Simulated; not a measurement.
Computed with DFT PBE, scalar-relativistic, plane waves, PAW. All cells share a 420 eV cutoff and Γ-centred k meshes spaced about 0.3 Å⁻¹ or finer (0.25 for metals, 2π included). No spin polarisation.

All energies are static (0 K, no zero-point motion).

Two forms of Ge7P were relaxed alike.

A.

```
Ge P
1.0
     4.14040    0.00000    0.00000
     0.00000    4.14040    0.00000
     0.00000    0.00000   11.03539
Ge P
7 1
Direct
  0.50000 0.50000 0.24196
  0.50000 0.00000 0.37061
  0.50000 0.50000 0.75804
  0.00000 0.50000 0.62939
  0.50000 0.00000 0.88587
  0.00000 0.00000 0.50000
  0.00000 0.50000 0.11413
  0.00000 0.00000 0.00000
```

B.

```
Ge P
1.0
     5.75661    0.00000    0.00000
     0.00000    5.75661    0.00000
     0.00000    0.00000    5.75661
Ge P
7 1
Direct
  0.00000 0.50000 0.50000
  0.24827 0.75174 0.75174
  0.50000 0.00000 0.50000
  0.75174 0.24827 0.75174
  0.75174 0.75174 0.24827
  0.50000 0.50000 0.00000
  0.24827 0.24827 0.24827
  0.00000 0.00000 0.00000
```

Task: Which arrangement of the elements on these sites is preferred, and by what margin?

Result: A is lower, by 8 meV/atom. The two share one framework of sites and differ in which element sits where. A has Ge and P ordered on diamond sites, space group P-4m2 (No. 115), 23.6 Å³/atom and no gap on its mesh; B has Ge and P ordered on diamond sites, space group P-43m (No. 215), 23.8 Å³/atom and no gap. Counting Ge atoms around P (those within 1.25 times the shortest such distance or 1.15 times the sum of covalent radii, 1.27 where that leaves under three), A and B both have P 4. A holds Ge–Ge nets (shortest 2.51 Å); B holds Ge–Ge bonds in all directions (shortest 2.50 Å). Even the lower one lies +0.06 eV/atom against the reference forms of the elements (uncorrected), so neither is stable at this level. Both come from trial cells of a structure search, whose lowest cell (P-3m1, 22.9 Å³/atom) lies 25 meV/atom below the lower of the two.

The k mesh leaves some 4 meV/atom of noise in the energy of each metallic cell. With atoms moved at random, A came back. B had no clear such test and can be a saddle point.

Time and hardware: 3 of the runs behind this (PBE cell relaxation; inputs of 8 to 16 atoms) needed 44 s to 5.8 min of wall time each, on one thread of Intel Xeon 6975P-C (Granite Rapids). Launch command: `dft run input.yaml --threads 1 --pin off --max-ram 2560MiB --backend cpu --events-out ev --progress --plain --runs-dir out`. The hosts were shared, so the times are rough. The program was a development build.
